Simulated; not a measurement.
An ordered 8-atom cell of LaScN₂ on the wurtzite lattice (Pmn2_1) at its r2SCAN geometry, run in a PAW code at 2 levels of theory. Values at 0 K without nuclear motion; spin polarisation is off, and the phase may be a hypothetical one.

The HSE06 input:
```yaml
crystal:
  lattice:
    - [3.7550416504, 0.0, 0.0]
    - [0.0, 6.7674319616, 0.0]
    - [0.0, 0.0, 5.5035717271]
  atoms:
    - { symbol: Sc, position: [0.0, 0.085002887, 0.0250494313] }
    - { symbol: La, position: [0.5, 0.6111719703, 0.019534592] }
    - { symbol: Sc, position: [0.5, 0.914997113, 0.5250494313] }
    - { symbol: La, position: [0.0, 0.3888280297, 0.519534592] }
    - { symbol: "N", position: [0.0, 0.039166237, 0.6503579457] }
    - { symbol: "N", position: [0.5, 0.6020251233, 0.5550580309] }
    - { symbol: "N", position: [0.5, 0.960833763, 0.1503579457] }
    - { symbol: "N", position: [0.0, 0.3979748767, 0.0550580309] }
kpoints:
  mp_grid: { grid: [4, 2, 4] }
  band_path:
    path:
      - [0.0, 0.0, 0.0]
      - [0.5, 0.0, 0.0]
      - [0.5, 0.5, 0.0]
      - [0.0, 0.5, 0.0]
      - [0.0, 0.0, 0.5]
      - [0.5, 0.0, 0.5]
      - [0.5, 0.5, 0.5]
      - [0.0, 0.5, 0.5]
      - [0.348958, -0.5, 0.0]
      - [0.4, 0.5, 0.0]
    npoints: 1
hamiltonian:
  xc: hse06
scf:
  occupations: { method: fixed }
  n_extra_bands: 6
output:
  forces: true
  stress: true
  eigenvalues: true
```

Main results, then, where recorded, the levels near the gap in eV from the Fermi energy (columns number the bands from 0), one row a point of the path (Γ, X, S, Y, Z, U, R, T, S–Y (0.30), S–Y (0.20)):
```
Crystal: 8 atoms, lattice volume = 139.857 Å³
Symmetry: 4 space group operations
Space group: Pmn21 (ITA 31)
```
```
Basis set: ecut = 420 eV, 2745 PW (Γ)
Bands: 38, of which v1, the nominal top of the filled ones, is band 32 counted from 1 (31 counted from 0)
k-points: 18 of 32 (time reversal used)
Exchange kernel: α = 0.2500, screened, ω = 0.2079 Å⁻¹, Wigner–Seitz truncation, v(0) = 1028.0612 eV·Å³, q-mesh 4×2×4
hybrid outer 1: dexx = +7.112e-2 eV, tail = 1.48e-4 eV
hybrid outer 2: dexx = +5.428e-6 eV, tail = 6.04e-8 eV, Δε = 5.40e-3 eV, ΔF = 1.49e-2 eV/Å
hybrid outer 3: dexx = +4.208e-9 eV, tail = 2.43e-9 eV, Δε = 5.07e-5 eV, ΔF = 6.16e-5 eV/Å
Free energy (F): -18328.477019 eV
Fermi energy:    8.936243 eV
--- Forces (eV/Å), atoms counted from 1 ---
  atom   1  Sc      0.00000      0.02867    -0.06822
  atom   2  La      0.00000    -0.11821      0.00332
  atom   3  Sc      0.00000    -0.02867    -0.06822
  atom   4  La      0.00000      0.11821      0.00332
  atom   5  N       0.00000      0.05293    -0.00366
  atom   6  N       0.00000    -0.08860      0.06855
  atom   7  N       0.00000    -0.05293    -0.00366
  atom   8  N       0.00000      0.08860      0.06855
--- Stress (GPa, compression-positive) ---
       -0.693203       0.000000       0.000000
        0.000000      -0.956059       0.000000
        0.000000       0.000000      -1.002662
  P = ⅓ Tr σ = -0.8840 GPa (-8.840 kbar)
```
```tsv
band_29	band_30	band_31	band_32	band_33	band_34
-0.619	-0.478	-0.326	3.101	3.703	3.715
-0.861	-0.549	-0.549	2.854	2.854	4.215
-0.795	-0.042	-0.042	2.816	2.816	4.367
-0.896	-0.835	-0.493	3.050	3.737	4.440
-1.087	-0.967	-0.967	3.656	3.656	5.262
-0.995	-0.886	-0.886	3.985	3.985	4.646
-0.836	0.000	0.000	4.283	4.283	4.469
-1.360	-1.257	-1.257	4.208	4.208	5.018
-0.729	-0.250	-0.199	2.562	3.069	4.378
-0.754	-0.154	-0.093	2.595	3.036	4.323
```

HSE06 gives an indirect gap of 2.56 eV, from R to S–Y (0.30 of the way from S); the least direct gap is 2.69 eV at S–Y (0.20 of the way from S).

Q: Another run on the same cell gave
```
Basis set: ecut = 420 eV, 2745 PW (Γ)
Bands: 38, of which v1, the nominal top of the filled ones, is band 32 counted from 1 (31 counted from 0)
k-points: 18 of 32 (time reversal used)
hybrid outer 1: dexx = +9.821e-2 eV, tail = 1.84e-4 eV
hybrid outer 2: dexx = +1.473e-5 eV, tail = 1.35e-7 eV, Δε = 7.21e-3 eV, ΔF = 2.13e-2 eV/Å
hybrid outer 3: dexx = +5.050e-9 eV, tail = 4.51e-9 eV, Δε = 1.72e-4 eV, ΔF = 7.72e-5 eV/Å
Free energy (F): -18326.994974 eV
Fermi energy:    8.565395 eV
--- Forces (eV/Å), atoms counted from 1 ---
  atom   1  Sc      0.00000      0.03384    -0.07278
  atom   2  La      0.00000    -0.11592      0.00642
  atom   3  Sc      0.00000    -0.03384    -0.07278
  atom   4  La      0.00000      0.11592      0.00642
  atom   5  N       0.00000      0.04358      0.00094
  atom   6  N       0.00000    -0.07610      0.06540
  atom   7  N       0.00000    -0.04358      0.00094
  atom   8  N       0.00000      0.07610      0.06540
--- Stress (GPa, compression-positive) ---
       -0.639232       0.000000       0.000000
        0.000000      -0.893843       0.000000
        0.000000       0.000000      -0.974989
  P = ⅓ Tr σ = -0.8360 GPa (-8.360 kbar)
```
```tsv
band_29	band_30	band_31	band_32	band_33	band_34
-0.629	-0.487	-0.313	3.803	4.438	4.441
-0.862	-0.557	-0.557	3.578	3.578	4.949
-0.794	-0.043	-0.043	3.538	3.538	5.100
-0.891	-0.839	-0.500	3.778	4.462	5.176
-1.103	-0.980	-0.980	4.384	4.384	6.004
-1.008	-0.896	-0.896	4.714	4.714	5.386
-0.846	0.000	0.000	5.009	5.009	5.212
-1.380	-1.273	-1.273	4.941	4.941	5.767
-0.733	-0.254	-0.198	3.280	3.790	5.107
-0.755	-0.157	-0.092	3.314	3.758	5.049
```
Which level of theory gave it?

A: It is PBE0, judged by the exchange loop and the size of the gap (a near hybrid could fit too), on 4×2×4; the blocks that differ from the first input, but for the band path:
```yaml
hamiltonian:
  xc: pbe0
```
PBE0 gives an indirect gap of 3.28 eV, from R to S–Y (0.30 of the way from S); the least direct gap is 3.41 eV at S–Y (0.20 of the way from S). With the atoms held, the mean pressure is -0.8 GPa (compression positive). The stress of a hybrid is loosely converged here.

Totals of different functionals can't be compared.

The runs are scalar-relativistic, without spin-orbit coupling.

The meshes of the hybrids are coarse, so their gaps aren't converged to the digits shown.

Wall-clock times with 8 atoms in the input: PBE band structure, 24 s; r2SCAN relaxation, 1.8 min; PBE relaxation, 2 min; HSE06 single point, 2.5 min; PBE0 single point, 2.7 min. They ran on 4 threads of Arm Neoverse V1. Launch command: `dft run input.yaml --threads 4 --pin off --max-ram 6451MiB --backend cpu --events-out ev --progress --plain --runs-dir out`. The times give a sense of scale, and aren't a controlled comparison. The hosts were shared with other jobs. The program was a development build.
